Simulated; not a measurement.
Input

```yaml
crystal:
  lattice:
    - [3.7237394504, 0.0, 0.0]
    - [-1.8618697252, 3.2248529611, 0.0]
    - [0.0, 0.0, 12.7897153081]
  atoms:
    - { symbol: Nd, position: [0.0, 1.0, 0.0], spin: 3.723 }
    - { symbol: Nd, position: [0.0, 0.0, 0.5], spin: 3.723 }
    - { symbol: Nd, position: [0.3333333333, 0.6666666667, 0.75], spin: -3.752 }
    - { symbol: Nd, position: [0.6666666667, 0.3333333333, 0.25], spin: -3.752 }
hamiltonian:
  xc: rpbe
  pseudopotentials:
    kind: paw
    paw:
      Nd: "pseudopotentials/Nd.paw"
basis:
  ecutwfc: 420
  fft_grid_basis: typed
kpoints:
  mp_grid: { grid: [13, 13, 4], shift: [0, 0, 0] }
magnetization:
  spin_polarized: true
scf:
  occupations: { method: fermi_dirac, width: 0.05 }
```

Terminal output

```
band count auto-derived: 59 (N_el = 56.0; filled up to band 28; 43 by the electrons, moments and atoms)
Engine: dft, x86_64-unknown-linux-gnu
Pseudopotentials: kind: paw
Pseudopotential: Nd, paw, valence charge 14, recommended cutoff 420 eV (normal) 
Functional definition: RPBE
  parameter kappa = 0.804
  parameter beta = 0.06672455060314922
  exchange = rpbe_x(kappa = kappa, mu = beta*pi^2/3)
  correlation = pbe_c(beta = beta)
Crystal: 4 atoms, lattice volume = 153.585 Å³
Basis set: ecut = 420 eV, 3019 PW (Γ)
Bands: 59, of which v1, the nominal top of the filled ones, is band 28 counted from 1 (27 counted from 0)
Symmetry: 24 space group operations
Space group: P63/mmc (ITA 194), of the structure as read, at distance tolerance 5.4e-5 Å
Magnetic group: BNS 194.263 (UNI 1493), of the structure as read, at distance tolerance 5.4e-5 Å
k-points: 63 of 676
Non-local potential: Nd, projectors of the file, l = 0: 3, l = 1: 2, l = 2: 2, l = 3: 3
PAW form: soft (Blöchl's): semilocal exchange-correlation on the pseudo side does not see the compensation charge
PAW frozen core: Nd, regenerated for the run's functional, and the local potential with it (the file was generated under x = pbe(κ = 0.804, μ = 0.2195149727645171), c = pbe(β = 0.06672455060314922))
PAW one-centre angular grid: Nd, 590 points (default); XC on 64 Gauss nodes
Initial density: superposition of atomic densities (chi_scale 0.1, normalization cell)
Starting moments: Σ|m| = 14.95 μB on 4 of 4 sites
Initial wavefunctions: pseudopotential atomic-orbital guess
Functional: x = rpbe, c = pbe(β = 0.06672455060314922)
iter 1 solved again at ethr=7.66e-5 eV; its pass at ethr=3.10e-3 eV (dr2=4.29e-2 eV) is discarded
SCF iter   1: F=—  HF=-29358.857372 eV  |F-HF|=—  |Δ(HF+E_count)|=         —  Δρ=5.05e-2 (↑5.05e-2 ↓5.05e-2)  dr2=4.37e-2  dr2_m=3.57e0  M=-0.072 μB ∫|m|=14.625 μB  β_m=0.30  ethr=7.66e-5  ⟨swp⟩=3.3  Hψ=35682  notcnv=0
Mixer restart at iter 1: flushing history
spin=Collinear: Kerker preconditioning applied to the charge; magnetization (m = ρ↑ − ρ↓) channel mixes plain (no charge-response kernel on spin).
SCF iter   2: F=—  HF=-29360.574963 eV  |F-HF|=—  |Δ(HF+E_count)|=         —  Δρ=3.72e-2 (↑3.71e-2 ↓3.72e-2)  dr2=4.46e-2  dr2_m=1.91e0  M=-0.071 μB ∫|m|=14.788 μB  β_m=0.30  ethr=7.66e-5  ⟨swp⟩=2.0  Hψ=14835  notcnv=0
...
SCF converged after 4 iterations
Stability not told: the SCF's own minimisation came to no verdict on its close; the lowest value that the minimisation read is 2.3e-2 (residual 1.2e-2): no lower mode is shown, and none is ruled out
an eigenvalue changed by more than its tolerance at an iteration that met the thresholds in force, so the SCF went on 1 time: the last check found none over its tolerance
Magnetization: 0.0422 μB (28.0211 up, 27.9789 down)
Absolute magnetization: 16.0952 μB (∫|ρ↑−ρ↓|, with the PAW one-centre terms)
Spin contamination: 7.6721 ħ² per cell (⟨S²⟩ above its minimum at these occupations)
Per-site moments (μB) at R_I (Å): [(3.735673899658053, 1.5360425232850692), (3.735673899658049, 1.5360425232850692), (-3.7268773433091775, 1.5360425232850692), (-3.7268773433091753, 1.5360425232850692)]
Free energy (F): -29364.443572 eV
Harris-Foulkes:  -29364.443572 eV  (|F-HF|=2.35e-8)
Internal energy: -29364.345709 eV  (E = F + TS)
E sigma→0 (E₀):  -29364.394641 eV
Entropy (-TS):   -0.097863 eV (-24.466 meV/atom)
Fermi energy:    10.634314 eV
--- Per-component energies (eV) ---
  E_band       = -142.760562
  E_kinetic    = 1416.495838
  E_local      = -3326.566387  (includes V_loc(G=0)·N_el)
  E_nonlocal   = 223.489382
  E_hartree    = 1309.205681
  E_xc         = -886.376101
  E_vxc        = -952.315267  (∫ρ·V_xc dr)
  E_paw        = -23269.440814  (= ΣΔE_a)
  E_vpaw       = -122.265963  (= ΣTr[D̂ρ^β])
  E_aug_tail   = -0.000000  (compensation charges beyond the density's cutoff)
  E_ewald      = -4830.748604
  E_core_change = -0.404705  (= ΣΔE_core)
  E_smearing   = -0.097863  (= −TS)
  E_closure    = 0.000000  (closes the sum)
  Σ components = -29364.443572   (vs F -29364.443572, Δ=0.00e0)
--- Band table (eV; the first three rows and the last of 378) ---
  k-point 0 ↑: bands = ["-26.7602", "-26.7596", "-25.0804", "-25.0793", "-8.1284", "-8.0353", "-7.6676", "-7.6675", "-7.6664", "-7.6664", "-6.7395", "-6.6126", "-6.3214", "-6.3212", "-6.3196", "-6.3195", "6.9553", "7.8572", "8.7005", "9.1958", "10.2418", "10.2418", "10.2461", "10.2464", "10.2511", "10.2511", "10.3150", "10.4042", "11.2465", "11.2559", "11.3375", "11.3376", "11.3557", "11.3558", "11.3689", "11.9050", "12.1515", "12.2139", "12.2444", "12.2444", "12.2843", "12.2844", "12.7133", "12.7669", "12.7682", "12.7687", "12.7866", "12.7869", "12.8084", "12.8293", "13.0816", "13.0820", "13.4091", "13.4093", "13.4680", "13.4685", "13.4755", "13.4846", "13.4856"]
  k-point 1 ↑: bands = ["-26.7601", "-26.7597", "-25.0802", "-25.0794", "-8.1157", "-8.0500", "-7.6674", "-7.6674", "-7.6666", "-7.6666", "-6.7199", "-6.6303", "-6.3211", "-6.3210", "-6.3199", "-6.3197", "7.0456", "7.6429", "8.8651", "9.1710", "10.2431", "10.2431", "10.2460", "10.2463", "10.2497", "10.2497", "10.3304", "10.3941", "11.2407", "11.2530", "11.3399", "11.3400", "11.3528", "11.3529", "11.4595", "11.9605", "11.9853", "12.2077", "12.2518", "12.2518", "12.2799", "12.2801", "12.7123", "12.7334", "12.7721", "12.7723", "12.7910", "12.7910", "12.8264", "12.8306", "13.1058", "13.1062", "13.3216", "13.3219", "13.4720", "13.4725", "13.4826", "13.4990", "13.4997"]
  k-point 2 ↑: bands = ["-26.7599", "-26.7599", "-25.0798", "-25.0798", "-8.0838", "-8.0838", "-7.6670", "-7.6670", "-7.6670", "-7.6670", "-6.6741", "-6.6741", "-6.3205", "-6.3205", "-6.3203", "-6.3203", "7.2980", "7.2980", "9.0718", "9.0718", "10.2460", "10.2460", "10.2463", "10.2463", "10.2464", "10.2464", "10.3652", "10.3652", "11.2454", "11.2454", "11.3462", "11.3462", "11.3463", "11.3463", "11.6960", "11.6960", "12.0925", "12.0925", "12.2674", "12.2674", "12.2675", "12.2675", "12.7136", "12.7136", "12.7849", "12.7849", "12.7855", "12.7855", "12.8324", "12.8324", "13.1907", "13.1907", "13.1910", "13.1910", "13.4878", "13.4878", "13.4884", "13.4884", "13.4984"]
  k-point 188 ↓: bands = ["-26.6556", "-26.6556", "-25.0287", "-25.0286", "-8.4006", "-8.3859", "-7.9093", "-7.8753", "-7.8549", "-7.8532", "-7.0850", "-7.0533", "-6.6443", "-6.6329", "-6.5391", "-6.5362", "9.1372", "9.3338", "9.4608", "9.9086", "10.1637", "10.1989", "10.2286", "10.2702", "10.3021", "10.3082", "10.3879", "10.6262", "10.6434", "10.7070", "11.0515", "11.1549", "11.1788", "11.2688", "11.3502", "11.3900", "11.4405", "11.7242", "12.1140", "12.2212", "12.3285", "12.5863", "12.6094", "12.6387", "12.6834", "12.7102", "12.8149", "12.8319", "13.0848", "13.1925", "13.2747", "13.3482", "13.4113", "13.4393", "13.4611", "13.5144", "13.7711", "13.8318", "14.8211"]
```

The f occupation was not exhaustively searched.

The run behind this (4 atoms in its input) took 32 min of wall time on 4 threads (processor not recorded). The program was a development build.
